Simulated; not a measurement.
# TiAs: relaxation of cell and atoms

Computed with an electronic-structure code, DFT, PBE, PAW with the program's default frozen-core files, scalar-relativistic.

Command: `dft run input.yaml --threads 1 --pin off --max-ram 2048MiB --backend cpu --events-out ev --progress --plain --runs-dir out` The run took 33 s on 1 thread of Arm Neoverse N1, on a shared host.

```yaml
crystal:
  lattice:
    - [2.9871313349, 0.0, 0.0]
    - [0.0, 2.9871313349, 0.0]
    - [0.0, 0.0, 2.9871313349]
  atoms:
    - { symbol: Ti, position: [0.0, 0.0, 0.0] }
    - { symbol: As, position: [0.5, 0.5, 0.5] }
kpoints:
  mp_grid: { grid: [12, 12, 12] }
scf:
  occupations: { method: fermi_dirac, width: 0.03 }
hamiltonian:
  xc: pbe
  pseudopotentials: { kind: paw }
output:
  forces: true
  stress: true
relax:
  f_tol: 0.005
  max_steps: 80
  cell: {}
```

Spin polarisation is left out, and whether a magnetic state lies lower isn't shown here.

The cell is built from the CsCl type as a first guess.

The cutoff is 420 eV; energies and pressures of the walk include the program's estimate of the Pulay term.

Each frame lists the cell vectors (Å), then Cartesian positions (Å); symmetry keeps all forces zero. Free energies count from the first step, -7356.3799 eV.

The walk took 8 evaluations in all; steps that aren't listed are left out.

Step 1: E = 0.0 meV, P = 37.18 GPa

```
cell 2.9871 0.0000 0.0000 0.0000 2.9871 0.0000 0.0000 0.0000 2.9871
Ti    0.0000    0.0000    0.0000
As    1.4936    1.4936    1.4936
```

Step 2: E = -535.8 meV, P = 7.98 GPa

```
cell 3.1328 0.0000 0.0000 0.0000 3.1328 0.0000 0.0000 0.0000 3.1328
Ti    0.0000    0.0000    0.0000
As    1.5664    1.5664    1.5664
```

Step 3: E = -575.8 meV, P = 1.82 GPa

```
cell 3.1778 0.0000 0.0000 0.0000 3.1778 0.0000 0.0000 0.0000 3.1778
Ti    0.0000    0.0000    0.0000
As    1.5889    1.5889    1.5889
```

Step 4: E = -578.2 meV, P = 0.13 GPa

```
cell 3.1915 0.0000 0.0000 0.0000 3.1915 0.0000 0.0000 0.0000 3.1915
Ti    0.0000    0.0000    0.0000
As    1.5958    1.5958    1.5958
```

Q: How does the relaxation end?

A: It converges, with a = 3.195 Å, b = 3.195 Å, c = 3.195 Å, α = 90.00°, β = 90.00°, γ = 90.00° (conventional cell, space group Pm-3m). The last solve (on a basis chosen afresh for the final cell, so its energy is not quite comparable) gives E = -582.2 meV, P = 0.01 GPa:
```
cell 3.1951 0.0000 0.0000 0.0000 3.1951 0.0000 0.0000 0.0000 3.1951
Ti    0.0000    0.0000    0.0000
As    1.5976    1.5976    1.5976
```
